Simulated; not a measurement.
All numbers below come from an electronic-structure code, DFT PBE, scalar-relativistic, plane waves, PAW. Cutoff 420 eV, Γ-centred meshes of about 0.25 Å⁻¹ or finer for metals and 0.3 Å⁻¹ for insulators (2π included), Gaussian smearing. No spin polarisation.

Temperature and zero-point effects are left out.

Two forms of BeBr₃F₄ were relaxed alike.

1.

```yaml
crystal:
  lattice:
    - [7.09197, 0.00000, 0.00000]
    - [0.00000, 1.52586, 6.40303]
    - [0.00000, -1.52586, 6.40303]
  atoms:
    - { symbol: Be, position: [0.00000, 0.51158, 0.51158] }
    - { symbol: Br, position: [0.25930, 0.27472, 0.27472] }
    - { symbol: Br, position: [0.50000, 0.13209, 0.13209] }
    - { symbol: Br, position: [0.74070, 0.27472, 0.27472] }
    - { symbol: F, position: [0.50000, 0.98745, 0.98745] }
    - { symbol: F, position: [0.18503, 0.56977, 0.56977] }
    - { symbol: F, position: [0.00000, 0.94338, 0.94338] }
    - { symbol: F, position: [0.81497, 0.56977, 0.56977] }
```

2.

```yaml
crystal:
  lattice:
    - [7.17344, 0.00000, 0.00000]
    - [0.00000, 2.70346, 0.00000]
    - [-2.32696, 0.00000, 9.04363]
  atoms:
    - { symbol: Be, position: [0.50000, 0.50000, 0.50000] }
    - { symbol: Br, position: [0.50000, 0.00000, 0.00000] }
    - { symbol: Br, position: [0.00000, 0.50000, 0.00000] }
    - { symbol: Br, position: [0.00000, 0.00000, 0.50000] }
    - { symbol: F, position: [0.19827, 0.00000, 0.39804] }
    - { symbol: F, position: [0.54522, 0.50000, 0.36262] }
    - { symbol: F, position: [0.45477, 0.50000, 0.63738] }
    - { symbol: F, position: [0.80173, 0.00000, 0.60196] }
```

**Question.** Which is lower in energy, and by how much?

**Answer.** Cell 1 is lower, by 45 meV/atom. Cell 1 has space group Amm2 (No. 38), 17.3 Å³/atom and no gap on its mesh; cell 2 has space group P2/m (No. 10), 21.9 Å³/atom and no gap. Counting F atoms around Be and Br (those within 1.25 times the shortest such distance or 1.15 times the sum of covalent radii; a plus sign parts nearer from farther groups; the shortest distance is added where it is long for a bond; a slash parts the counts of unlike sites), cell 1 has Be 2+2, Br 1/4+3 from 3.1 Å and cell 2 has Be 2, Br 2/4 from 3.6 Å/4+2 from 3.9 Å. Cell 1 holds Br–Br units of three or more atoms (shortest 2.50 Å); in cell 2 the shortest Br–Br distance is 2.70 Å, near bonding range too. Both come from trial cells of a structure search, whose lowest cell (Pm, 23.4 Å³/atom) lies 111 meV/atom below the lower of the two.

No dispersion correction is applied, so the spacing and binding between layers, chains or molecules are poorly described (Amm2, P2/m), and this can change margins and order among such cells. In Amm2, P2/m an odd number of electrons in the primitive cell allows no gap without spin; a larger cell or a magnetic state could open one. A magnetic state wasn't ruled out in cells without spin, among them P2/m. Trial moments fell under 0.15 μB along the way in Amm2; another start might hold them. Cells relaxed within their symmetry can be saddle points. Some types were kept out of the candidates beforehand, so the set may lack a known form.

Wall time of the runs with 8 atoms in the input, where recorded: PBE single point (3 runs), 39 to 80 s each on one thread; PBE cell relaxation (3 runs), 2.3 to 7.7 min each on 1 to 4 threads. They ran on Arm Neoverse V2. Launch command of the longest: `dft run input.yaml --threads 1 --pin off --max-ram 2560MiB --backend cpu --events-out ev --progress --plain --runs-dir out`. The times give a sense of scale, and aren't a controlled comparison. The hosts were shared, so the times are rough. The program was a development build.
